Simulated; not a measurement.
Single point with LDA, no spin polarisation. Cutoff 420 eV, PAW datasets, 5×3×2 (shifted by 0.5, 0.5, 0 steps) k mesh, fermi-dirac filling (width 0.0711 eV).

Computed maps in the lattice plane spanned by a (left to right, 4.10 Å, 12 points from zero) and b (bottom to top, 8.04 Å, 24 points from zero), 74° apart, at height 0.768 along c. The fields are smooth PAW ones with compensation charges, not the true ones near nuclei.

Valence density. Digits on a logarithmic scale: 0 up to 0.03 e/Å³, each further digit a factor of 1.6, 9 from 1.3 e/Å³ up:
```
876545677778
998643345789
999753234689
999753223579
999753212468
777643222356
555533344444
443333567765
532224688887
642124788788
752124787068
863113688568
853102578888
753101357888
532111134666
321111122343
112233321111
012345442100
013467864310
013589997421
123699999642
323599999853
444479999865
655458999766
```

ELF. Ten even steps from '0' (0.00) to '9' (0.90):
```
888611222378
578841113686
138872114785
337873004787
878873001589
999861000148
688730134212
135301589862
310003899998
830006996379
971006992008
983005995007
983001799769
971000389999
730000026899
200000001354
000111100000
001222221000
001223322100
001235543210
001246874211
211246995322
542125775224
776213443247
```

**Question.** The cell is CsYCdSe3. Which atoms lie within 0.2 Å of this plane, and where (fractions of a and b)?

**Answer.** Cs at (0.77, 0.53), Cd at (0.52, 0.09), Se at (0.03, 0.86). The whole cell:
```
CELL_PARAMETERS angstrom
4.10045 -0.02669 0.01376
2.10003 -7.76189 0.00805
-0.03591 0.00164 -10.74467
ATOMIC_POSITIONS crystal
Cs 0.76960 0.52568 0.76761
Cs 0.24100 0.47792 0.25876
Y 0.96734 0.98223 0.99529
Y 0.01591 0.98972 0.47372
Cd 0.52467 0.08898 0.76945
Cd 0.53832 0.88208 0.24179
Se 0.42258 0.23683 0.95224
Se 0.56272 0.76553 0.45453
Se 0.65760 0.72755 0.05996
Se 0.35546 0.23823 0.55266
Se 0.02734 0.86077 0.75290
Se 0.95464 0.11850 0.23643
```

Origin: a known structure type with other elements, at an estimated volume, so it need not be a known compound. Caveats: atoms or cell far from equilibrium.

Time and hardware: the run behind this (12 atoms in its input) took 2.6 min on one thread (processor not recorded). The program was a development build.
